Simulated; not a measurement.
# Two states of EuMn₂As₂

```
CELL_PARAMETERS angstrom
2.21227 3.73642 -0.04224
-2.09554 3.66903 -0.00255
-0.06689 -0.04359 7.16165
ATOMIC_POSITIONS crystal
Mn 0.31703 0.34237 0.26004
As 0.68634 0.67396 0.73582
Eu 0.02471 0.99475 0.00541
Mn 0.31837 0.31611 0.62018
As 0.62716 0.67982 0.38474
```

Method: PBE; PAW, plane waves to 420 eV, 5×5×3 (shifted by 0.5, 0.5, 0.5 steps) mesh, cold occupations (width 0.0256 eV), atoms fixed.

State A: Mn1 up, Eu3 down, Mn4 up (collinear spin). State B: Mn1 up, Eu3 down, Mn4 down (collinear spin).

Question: Which state is lower, and how do they differ?

Answer: State B is lower by 10.6 meV an atom at zero smearing.

```json
{"state": "A", "free energy (meV/atom)": "10.5", "largest moment in a small sphere (μB)": "6.67", "net moment (μB/cell)": "0.67", "gap on mesh (eV)": "metal", "pressure (GPa)": "-2.2", "largest force (eV/Å)": "1.59"}
{"state": "B", "free energy (meV/atom)": "0.0", "largest moment in a small sphere (μB)": "6.67", "net moment (μB/cell)": "7.14", "gap on mesh (eV)": "metal", "pressure (GPa)": "-2.0", "largest force (eV/Å)": "1.78"}
```

Origin: a cell with a point defect, so it need not be a known compound. Caveats: the k mesh is coarse if the cell is a metal; atoms or cell far from equilibrium; f shells without a U or exact exchange are poorly placed.

Timing: of two timed runs behind this (inputs of 5 atoms), the shorter took 87 s of wall time and the longer 92 s, on one thread (processor not recorded). The program was a development build.
